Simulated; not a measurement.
## NiP (zincblende structure)

Method: r²SCAN, scalar-relativistic; collinear spin; PAW, 500 eV, Γ-centred 12×12×12 mesh, 0.05 eV Gaussian smearing. The datasets are the program's generated set soft_2.

```xyz
2
Lattice="0.0000 2.4987 2.4987 2.4987 0.0000 2.4987 2.4987 2.4987 0.0000" Properties=species:S:1:pos:R:3 pbc="T T T"
Ni    0.0000    0.0000    0.0000
P     1.2494    1.2494    1.2494
```

The start was a prototype's sites filled with these elements. The Crystallography Open Database lists the compound in space group Pbca, so this is a trial structure.

Magnetic state: non-magnetic, site spin moments none.

The run above is the reference. The same cell was run again with other input settings; several of them aren't fit for production, so the rows show the settings' effect and aren't properties of the material.

```tsv
keys changed	outcome	ΔE (meV/atom)	P (GPa)	gap on the mesh (eV)	cell moment (μB)	largest force component (eV/Å)	SCF iterations	rough core-seconds	new warnings
none (reference)	converged	0.0	0.0	metal	0.00	0.000	–	–	–
scf.occupations.method: "gaussian" → "cold"; basis.ecutwfc: 500 → "58.8 Ry"	converged	-1.5	0.0	metal	0.00	0.000	26	160	–
kpoints.mp_grid.grid: [12, 12, 12] → [4, 4, 4]; scf.initial_density.chi_scale: 0.1	converged	23.7	0.8	metal	0.47	0.000	15	6	–
crystal.symmetry: {"detect": false}; hamiltonian.dispersion: "d3bj"; hamiltonian.xc: "r2scan" → "revpbe"	converged	–	-3.3	metal	0.00	0.000	11	220	–
hamiltonian.pseudopotentials: {"kind": "paw", "source": "jth"}	converged	–	-0.2	metal	0.00	0.000	20	40	cutoff below recommended; radial quadrature taken
```

ΔE is the energy with the smearing extrapolated to zero. It is left out where the change alters the Hamiltonian or the spin treatment. The varied runs start from atomic densities (corrected by the program's trained start where that serves), with the default search for lower states unless a row changes it.

What happens with these changes: hamiltonian.xc: "r2scan" → "rpbe"; scf.initial_density.chi_scale: 0.0?

outcome converged, P (GPa) 6.1, gap on the mesh (eV) metal, cell moment (μB) 0.00, largest force component (eV/Å) 0.000, SCF iterations 12, rough core-seconds 14.

What happens with these changes: kpoints.mp_grid.grid: [12, 12, 12] → [8, 8, 8]; basis.ecutwfc: 500 → "250 eV"?

outcome converged, ΔE (meV/atom) 1275.7, P (GPa) 1.4, gap on the mesh (eV) metal, cell moment (μB) 0.30, largest force component (eV/Å) 0.000, SCF iterations 17, rough core-seconds 6, new warnings cutoff below recommended.

Other pseudopotential files need their own cutoff; where it is too low, pressure and moments show the cutoff and not the files.

The pair part of a dispersion correction pulls inward (a three-body part mostly pushes out), and in metals and ionic crystals with large ions it often overbinds.

2 further runs (cut off, refused for memory, with changed atoms or starts, or in doubt) are left out.

Hardware for the timed runs behind this: 2 threads of Arm Neoverse V2. The hosts were shared with other jobs. The program was a development build.
